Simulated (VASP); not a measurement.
Runs of VASP 6.6.1 on PtRh. The structure is cubic, space group Fm-3m (No. 225). The conventional cell has a = 5.167 Å, b = 5.167 Å, c = 5.167 Å, α = 90.00°, β = 90.00°, γ = 90.00°. Rh (site symmetry m-3m) has 6 Pt at 2.58 Å as nearest neighbours. Around Pt (site symmetry m-3m) lie 6 Rh at 2.58 Å. The cell was built by a generator and needn't be a form met in nature.

| level | gap on the mesh (eV) | pressure (GPa) | relaxed volume (Å³/atom) |
| --- | --- | --- | --- |
| revPBE | none | 0.0 | 17.50 |
| optB88-vdW | none | 0.0 | (a) |
| PW91 | none | 0.1 | 17.34 |
| BLYP | none | 0.0 | (b) |
| RPBE | none | 0.0 | 17.60 |

Alike in all rows: task relaxation of cell and atoms; potentials or basis VASP PAW PBE potentials, release 64 (Rh_pv, Pt); no spin polarisation; cell relaxed; k mesh 9 × 9 × 9; cutoff (eV) 600; smearing fermi-dirac 0.05 eV.

Q: Fill in the values left out.

A: (a) 17.27; (b) 18.33.

Caveats: the PAW data sets were made with another functional, which shifts forces and pressure a little.

A k mesh can miss the band edges, and the runs leave out spin-orbit coupling on Pt, Rh.

A gap of «none» marks a metal or a gap under the smearing width.

Runs at the PBE level aren't shown here.

Wall time of the runs with 2 atoms in the input: PW91 cell relaxation, 38 s; revPBE cell relaxation, 53 s; RPBE cell relaxation, 64 s; BLYP cell relaxation, 82 s; optB88-vdW cell relaxation, 2.3 min. They ran on one MPI rank of Intel Xeon 6975P-C (Granite Rapids). The times give a sense of scale, and aren't a controlled comparison. The hosts were shared, so the times are rough.
